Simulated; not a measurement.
Trial structures of NbHg3Sb4: starts and ends

Method: DFT PBE, scalar-relativistic, plane waves, PAW. All cells share a 420 eV cutoff and Γ-centred k meshes spaced about 0.3 Å⁻¹ or finer (0.25 for metals, 2π included). Collinear spin in cells that started with moments and kept them past the coarse steps, no spin elsewhere.

Each guess was relaxed in cell and atoms at zero pressure, within the symmetry of its start. All energies are static (0 K, no zero-point motion). Coordination counts Sb atoms around Hg and Nb (those within 1.25 times the shortest such distance or 1.15 times the sum of covalent radii; a plus sign parts nearer from farther groups; the shortest distance is added where it is long for a bond; a slash parts the counts of unlike sites).

| guess | made from | start group | V start (Å³/atom) | end group | V end (Å³/atom) | coordination at the end | gap on mesh (eV) | largest moment (μB) | E over the lowest end (meV/atom) |
| --- | --- | --- | --- | --- | --- | --- | --- | --- | --- |
| 1 | random cell | P4/mmm | 26.5 | P4/mmm | 30.3 | Nb 8, Hg 4 from 3.6 Å/8 from 3.5 Å | 0 | - | 0 |
| 2 | Ca4Cd3Au type | P4/mmm | 31.6 | ? | ? | ? | ? | ? | ? |
| 3 | random cell | P6/mmm | 26.1 | P6/mmm | 25.7 | Nb 8, Hg 4 | 0 | 1.0 | 121 |
| 4 | Na3BiO4 type | Cmmm | 22.9 | Cmmm | 27.1 | Nb 6, Hg 2+4/6 | 0 | - | 4 |
| 5 | random cell | P-43m | 30.8 | P-43m | 34.6 | Nb 4, Hg 4 | 0 | - | 70 |

Guess 2 as it starts:

```
CELL_PARAMETERS angstrom
4.08347 0.00000 0.00000
0.00000 4.08347 0.00000
0.00000 0.00000 15.15103
ATOMIC_POSITIONS crystal
Nb 0.00000 0.00000 0.00000
Hg 0.00000 0.00000 0.24937
Hg 0.00000 0.00000 0.50000
Hg 0.00000 0.00000 0.75063
Sb 0.50000 0.50000 0.11783
Sb 0.50000 0.50000 0.37379
Sb 0.50000 0.50000 0.62621
Sb 0.50000 0.50000 0.88217
```

**Question.** Fill in the missing row: what does this guess relax into, and where does it rank?

**Answer.** It ends in Nb and Hg ordered on caesium chloride sites, space group P4/mmm (No. 123), with a = 3.696 Å, c = 14.422 Å, 24.6 Å³/atom and no gap, without spin. It lies 7 meV/atom over the lowest end, within the noise of guess 4 and below guess 5. Counting Sb atoms around Hg and Nb, this end has Nb 8, Hg 8 from 3.2 Å/8 from 3.3 Å and the lowest (guess 1) has Nb 8, Hg 4 from 3.6 Å/8 from 3.5 Å. This end holds Sb–Sb pairs (shortest 2.95 Å); in the lowest (guess 1) the shortest Sb–Sb distance is 3.20 Å, near bonding range too.

```cif
data_structure
_symmetry_space_group_name_H-M 'P4/mmm'
_symmetry_Int_Tables_number 123
_cell_length_a 3.6957
_cell_length_b 3.6957
_cell_length_c 14.4217
_cell_angle_alpha 90.000
_cell_angle_beta 90.000
_cell_angle_gamma 90.000
_cell_volume 196.97
loop_
_atom_site_label
_atom_site_type_symbol
_atom_site_symmetry_multiplicity
_atom_site_Wyckoff_symbol
_atom_site_fract_x
_atom_site_fract_y
_atom_site_fract_z
_atom_site_occupancy
Nb1 Nb 1 a 0.00000 0.00000 0.00000 1
Hg1 Hg 2 g 0.00000 0.00000 0.23417 1
Hg2 Hg 1 b 0.00000 0.00000 0.50000 1
Sb1 Sb 2 h 0.50000 0.50000 0.10227 1
Sb2 Sb 2 h 0.50000 0.50000 0.36309 1
```

The zero of energy is the elements' standard structures at the same level; no fitted shifts are applied. The references include crystalline Hg.

**Question.** Is the lowest end bound against the elements?

**Answer.** No: its formation energy is +0.11 eV/atom. A positive value: parting into the elements would lower its energy.

The k mesh leaves some 4 meV/atom of noise in the energy of each metallic cell. Spin–orbit coupling, which can matter for Hg and Sb, is left out. The magnetic state reached may not be the lowest. Cells relaxed within their symmetry can be saddle points. A lower structure may well exist outside this small set. Some candidate types were left out of the draw beforehand, so a known form may be missing.

Timing: 10 of the runs behind this (PBE cell relaxation; inputs of 8 atoms) took 54 s to 12 min of wall time each (median 3 min), on one thread of Arm Neoverse V1. Launch command: `dft run input.yaml --threads 1 --pin off --max-ram 2560MiB --backend cpu --events-out ev --progress --plain --runs-dir out`. The hosts were shared, and the program was a development build.
